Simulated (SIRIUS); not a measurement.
Crystal: TePt.

```
CELL_PARAMETERS angstrom
0.00000 2.87303 2.87303
2.87303 0.00000 2.87303
2.87303 2.87303 0.00000
ATOMIC_POSITIONS crystal
Te 0.75000 0.75000 0.75000
Pt 0.00000 0.00000 0.00000
```

The cell was built by a generator and needn't be a form met in nature.

Base run:

| Quantity | Value |
| --- | --- |
| Program | SIRIUS 7.10.0 |
| Functional | AM05 |
| Potentials or basis | PseudoDojo 0.4.1 PBE standard (scalar relativistic) |
| Cutoff | 1152 eV |
| Density cutoff | 4606 eV |
| k mesh | 7 × 7 × 7 |
| Occupations | fermi-dirac, width 0.05 eV |
| Spin | no spin polarisation |

Its results: band gap on the k mesh none (metal or under the smearing width); pressure 14.4 GPa.

**Question.** After a change of settings the same cell gave: band gap on the k mesh none (metal or under the smearing width); pressure 23.5 GPa. Which change was it?
A. functional from AM05 to revPBE; libxc names from ["XC_GGA_X_AM05", "XC_GGA_C_AM05"] to ["XC_GGA_X_PBE_R", "XC_GGA_C_PBE"]
B. functional from AM05 to PW91; libxc names from ["XC_GGA_X_AM05", "XC_GGA_C_AM05"] to ["XC_GGA_X_PW91", "XC_GGA_C_PW91"]
C. functional from AM05 to GAM; libxc names from ["XC_GGA_X_AM05", "XC_GGA_C_AM05"] to ["XC_GGA_X_GAM", "XC_GGA_C_GAM"]
D. functional from AM05 to WC; libxc names from ["XC_GGA_X_AM05", "XC_GGA_C_AM05"] to ["XC_GGA_X_WC", "XC_GGA_C_PBE"]

**Answer.** C.

Caveats: the potentials were made for another functional, which shifts forces and pressure.

Runs at the PBE level aren't shown here.

Cost: 10 timed runs behind this (inputs of 2 atoms) took 43 to 67 s of wall time each (median 43 s), on one thread of Arm Neoverse V2. Among them: revPBE single point, 43 s; WC single point, 43 s; PW91 single point, 43 s; AM05 single point, 44 s; GAM single point, 67 s. Each time covers all that its run computed. The hosts were shared, so the times are rough.
